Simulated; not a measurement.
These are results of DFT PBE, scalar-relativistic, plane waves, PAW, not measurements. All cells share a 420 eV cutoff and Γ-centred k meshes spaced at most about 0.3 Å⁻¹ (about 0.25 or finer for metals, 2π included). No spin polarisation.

Formation energies are uncorrected and refer to the elements' standard structures at the same level (O₂ as a molecule).

These are static total energies at zero pressure. Larger cells and other orderings weren't all tried, so the list isn't exhaustive.

A search for La3O gave 6 distinct relaxed structures. Coordination counts La atoms around O (those within 1.25 times the shortest such distance or 1.15 times the sum of covalent radii; a plus sign parts nearer from farther groups; the shortest distance is added where it is long for a bond). Cells relaxed within their symmetry can be saddle points.

**Question.** What is the best candidate for La3O?

**Answer.** The one with space group P6_3/mcm (No. 193), reached from: K3N type (P6_3/mcm). It has a = 6.744 Å, c = 5.876 Å, 28.9 Å³/atom, no gap on the mesh. La has 2 O at 2.57 Å and 12 La at 3.62–4.01 Å; around O lie 6 La at 2.57 Å and 2 O at 2.94 Å. Its energy over the elements is −1.28 eV/atom. A negative formation energy is needed for stability but isn't enough: competing phases decide. An observed structure of this formula, if there is one, may be missing.

```
La O
1.0
     6.74378    0.00000    0.00000
    -3.37189    5.84028    0.00000
     0.00000    0.00000    5.87563
La O
6 2
Cartesian
  2.1142 0.0000 1.4689
  1.0571 1.8310 4.4067
  -1.0571 1.8310 1.4689
  4.6296 0.0000 4.4067
  2.3148 4.0093 1.4689
  -2.3148 4.0093 4.4067
  0.0000 0.0000 0.0000
  0.0000 0.0000 2.9378
```

**Question.** How much higher is the Fm-3m structure with 24.2 Å³/atom and coordination O 8+6 (reached from: random cell)?

**Answer.** 1.34 eV/atom. It has the BiF3 (D0_3) type. It has no gap on its mesh.

**Question.** How much higher is the P6/mmm structure with 26.7 Å³/atom and coordination O 12 from 3.5 Å (reached from: random cell)?

**Answer.** 1.49 eV/atom. It has no gap on its mesh.
